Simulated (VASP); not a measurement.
**Input and output of a VASP PBE single-point calculation on CuCl (strained rocksalt)**

INCAR

```
LCHARG = .FALSE.
GGA = PE
EDIFF = 1E-7
LASPH = .TRUE.
LWAVE = .FALSE.
LREAL = .FALSE.
SIGMA = 0.02
NELM = 120
IBRION = -1
PREC = Accurate
ISMEAR = -1
NBANDS = 16
ENCUT = 520
NSW = 0
ISIF = 2
```

KPOINTS

```
KPOINTS created by Atomic Simulation Environment
0
Gamma
8 8 8
0 0 0
```

KPOINTS_OPT

```
special points
6
Reciprocal
0.0000000000 0.0000000000 0.0000000000 1
0.5000000000 0.0000000000 0.5000000000 1
0.6250000000 0.2500000000 0.6250000000 1
0.3750000000 0.3750000000 0.7500000000 1
0.5000000000 0.5000000000 0.5000000000 1
0.5000000000 0.2500000000 0.7500000000 1
```

POSCAR

```
Cu Cl
 1.0000000000000000
     0.0000000000000000    2.5407719279999998    2.5407719279999998
     2.4462552123000001    0.0000000000000000    2.5407719279999998
     2.4462552123000001    2.5407719279999998    0.0000000000000000
 Cu  Cl
   1   1
Cartesian
  0.0000000000000000  0.0000000000000000  0.0000000000000000
  2.4462552123000001  2.5407719279999998  2.5407719279999998
```

VASP ran with the recommended PBE PAW datasets (18 valence electrons in the cell).

Command

```
mpirun -np 1 vasp_std
```

From OUTCAR

```
k-points           NKPTS =     59   k-points in BZ     NKDIM =     59   number of bands    NBANDS=     16

   NELECT =      18.0000    total number of electrons

   dimension x,y,z NGX =    28 NGY =   28 NGZ =   28
   dimension x,y,z NGXF=    56 NGYF=   56 NGZF=   56

  energy-cutoff  :      520.00
  volume of cell :       31.58
      direct lattice vectors                 reciprocal lattice vectors
     0.000000000  2.540771928  2.540771928    -0.204394046  0.196790587  0.196790587
     2.446255212  0.000000000  2.540771928     0.204394046 -0.196790587  0.196790587
     2.446255212  2.540771928  0.000000000     0.204394046  0.196790587 -0.196790587

 k-points in reciprocal lattice and weights: KPOINTS created by Atomic Simulation Env
   0.00000000  0.00000000  0.00000000       0.002
   0.12500000  0.00000000  0.00000000       0.016
   0.25000000  0.00000000  0.00000000       0.016
   0.37500000  0.00000000  0.00000000       0.016
   0.50000000  0.00000000  0.00000000       0.008
   0.12500000  0.12500000  0.00000000       0.008
   0.25000000  0.12500000  0.00000000       0.031
   0.37500000  0.12500000  0.00000000       0.031
   ...

 E-fermi :   6.5863

 k-point     1 :       0.0000    0.0000    0.0000
  band No.  band energies     occupation
      1     -11.3696      2.00000
      2       2.4176      2.00000
      3       2.5877      2.00000
      4       2.5877      2.00000
      5       4.4046      2.00000
      6       4.4046      2.00000
      7       4.4614      2.00000
      8       4.4835      2.00000
      9       4.5129      2.00000
     10       6.7825      0.00011
     11      15.6671      0.00000
     12      15.6671      0.00000
     13      15.8681      0.00000
     14      18.5237      0.00000
     15      18.8318      0.00000
     16      18.8318      0.00000

 k-point     2 :       0.1250    0.0000    0.0000
  band No.  band energies     occupation
      1     -11.2528      2.00000
      2       1.5991      2.00000
      3       2.1983      2.00000
      4       2.2835      2.00000
      5       4.4795      2.00000
      6       4.5081      2.00000
      7       4.5790      2.00000
      8       4.8220      2.00000
      9       4.8289      2.00000
     10       7.6488      0.00000
     11      14.5410      0.00000
     12      15.3658      0.00000
     13      15.7046      0.00000
     14      17.0061      0.00000
     15      17.2958      0.00000
     16      18.8832      0.00000

 k-point     3 :       0.2500    0.0000    0.0000
  band No.  band energies     occupation
      1     -10.9485      2.00000
      2       0.0819      2.00000
      3       1.7024      2.00000
      4       1.7734      2.00000
      5       4.6423      2.00000
      6       4.6647      2.00000
      7       4.7268      2.00000
      8       5.4497      2.00000
      9       5.5127      2.00000
     10       9.0229      0.00000
     11      13.1844      0.00000
     12      13.9039      0.00000
     13      14.4623      0.00000
     14      17.5441      0.00000
     15      17.5999      0.00000
     16      18.5268      0.00000

 k-point     4 :       0.3750    0.0000    0.0000
  band No.  band energies     occupation
      1     -10.6045      2.00000
      2      -1.1169      2.00000
      3       1.3398      2.00000
      4       1.3980      2.00000
      5       4.8120      2.00000
      6       4.8144      2.00000
      7       4.9117      2.00000
      8       5.9686      2.00000
      9       6.1125      2.00000
     10       9.4465      0.00000
     11      12.6803      0.00000
     12      12.9195      0.00000
     13      13.3009      0.00000
     14      18.6822      0.00000
     15      19.0192      0.00000
     16      19.0862      0.00000

 k-point     5 :       0.5000    0.0000    0.0000
  band No.  band energies     occupation
      1     -10.4470      2.00000
      2      -1.5742      2.00000
      3       1.2107      2.00000
      4       1.2643      2.00000
      5       4.8726      2.00000
      6       4.8889      2.00000
      7       5.0108      2.00000
      8       6.1745      2.00000
      9       6.3608      1.99997
     10       9.3173      0.00000
     11      12.2211      0.00000
     12      12.6606      0.00000
     13      13.3128      0.00000
     14      19.5081      0.00000
     15      19.8218      0.00000
     16      20.1898      0.00000

 k-point     6 :       0.1250    0.1250    0.0000
  band No.  band energies     occupation
      1     -11.2218      2.00000
      2       1.4706      2.00000
      3       2.1314      2.00000
      4       2.3320      2.00000
      5       4.3362      2.00000
      6       4.4979      2.00000
      7       4.6305      2.00000
      8       4.7166      2.00000
      9       4.9223      2.00000
     10       7.9416      0.00000
     11      14.6714      0.00000
     12      14.7647      0.00000
     13      15.6013      0.00000
     14      15.6878      0.00000
     15      19.1696      0.00000
     16      19.9792      0.00000

 k-point     7 :       0.2500    0.1250    0.0000
  band No.  band energies     occupation
      1     -10.9889      2.00000
      2       0.4474      2.00000
      3       1.7101      2.00000
      4       1.9119      2.00000
      5       4.3971      2.00000
      6       4.6517      2.00000
      7       4.7993      2.00000
      8       4.9786      2.00000
      9       5.3776      2.00000
     10       9.1152      0.00000
     11      12.8995      0.00000
     12      13.8098      0.00000
     13      15.2474      0.00000
     14      16.3287      0.00000
     15      18.7940      0.00000
     16      20.1223      0.00000

 k-point     8 :       0.3750    0.1250    0.0000
  band No.  band energies     occupation
      1     -10.6599      2.00000
      2      -0.6714      2.00000
      3       1.2462      2.00000
      4       1.4778      2.00000
      5       4.5857      2.00000
      6       4.8287      2.00000
      7       4.9247      2.00000
      8       5.4770      2.00000
      9       5.8580      2.00000
     10       9.9272      0.00000
     11      11.5829      0.00000
     12      13.5361      0.00000
     13      14.2533      0.00000
     14      17.5200      0.00000
     15      19.5893      0.00000
     16      20.0605      0.00000

 k-point     9 :       0.5000    0.1250    0.0000
  band No.  band energies     occupation
      1     -10.4291      2.00000
      2      -1.3370      2.00000
      3       1.0046      2.00000
      4       1.2417      2.00000
      5       4.7918      2.00000
      6       4.8914      2.00000
      7       4.9920      2.00000
      8       5.8794      2.00000
      9       6.0341      2.00000
     10      10.0386      0.00000
     11      11.1901      0.00000
     12      13.1584      0.00000
     13      14.0662      0.00000
     14      18.8181      0.00000
     15      20.0682      0.00000
     16      21.0017      0.00000

 k-point    10 :      -0.3750    0.1250    0.0000
  band No.  band energies     occupation
      1     -10.4705      2.00000
      2      -1.2419      2.00000
      3       1.0512      2.00000
      4       1.2459      2.00000
      5       4.8229      2.00000
      6       4.8518      2.00000
      7       4.9734      2.00000
      8       5.6110      2.00000
      9       6.2809      2.00000
     10      10.1184      0.00000
     11      11.6001      0.00000
     12      12.9442      0.00000
     13      13.7406      0.00000
     14      18.6171      0.00000
     15      19.6107      0.00000
     16      21.0581      0.00000

 k-point    11 :      -0.2500    0.1250    0.0000
  band No.  band energies     occupation
      1     -10.7504      2.00000
      2      -0.4465      2.00000
      3       1.3977      2.00000
      4       1.4753      2.00000
      5       4.6881      2.00000
      6       4.7289      2.00000
      7       4.8918      2.00000
      8       5.1760      2.00000
      9       6.0758      2.00000
     10       9.9303      0.00000
     11      12.4934      0.00000
     12      13.3311      0.00000
     13      13.6536      0.00000
     14      17.1157      0.00000
     15      19.4432      0.00000
     16      19.9300      0.00000

 k-point    12 :      -0.1250    0.1250    0.0000
  band No.  band energies     occupation
      1     -11.0692      2.00000
      2       0.6709      2.00000
      3       1.8555      2.00000
      4       1.9540      2.00000
      5       4.5628      2.00000
      6       4.6135      2.00000
      7       4.7380      2.00000
      8       4.7838      2.00000
      9       5.4765      2.00000
     10       8.7411      0.00000
     11      13.7971      0.00000
     12      14.0454      0.00000
     13      15.0984      0.00000
     14      16.2079      0.00000
     15      18.3148      0.00000
     16      19.7663      0.00000

 ...

  Total        1.1536186      0.9386018      0.9386018     -0.0000000      0.0000000      0.0000000
  in kB       58.5207283     47.6133606     47.6133606     -0.0000000      0.0000000      0.0000000
  external PRESSURE =      51.2491499 kB  Pullay stress =       0.0000000 kB

 POSITION                                       TOTAL-FORCE (eV/Angst)
 -----------------------------------------------------------------------------------
      0.00000      0.00000      0.00000         0.000000     -0.000000     -0.000000
      2.44626      2.54077      2.54077         0.000000      0.000000      0.000000
 -----------------------------------------------------------------------------------
    total drift:                                0.000000      0.000000      0.000000

  FREE ENERGIE OF THE ION-ELECTRON SYSTEM (eV)
  ---------------------------------------------------
  free  energy   TOTEN  =        -5.9524268923 eV

  energy  without entropy=       -5.9524267917  energy(sigma->0) =       -5.95242684
```

The gap between bands v and c is 0.42 eV, the least direct gap is 1.77 eV and the pressure is 5.1 GPa.

Band v is the last that the valence electrons fill when counted band by band, and c is the next.

The run took about 34 s on one core of a shared host (Intel Xeon Platinum 8488C) and held 0.18 GiB at most.
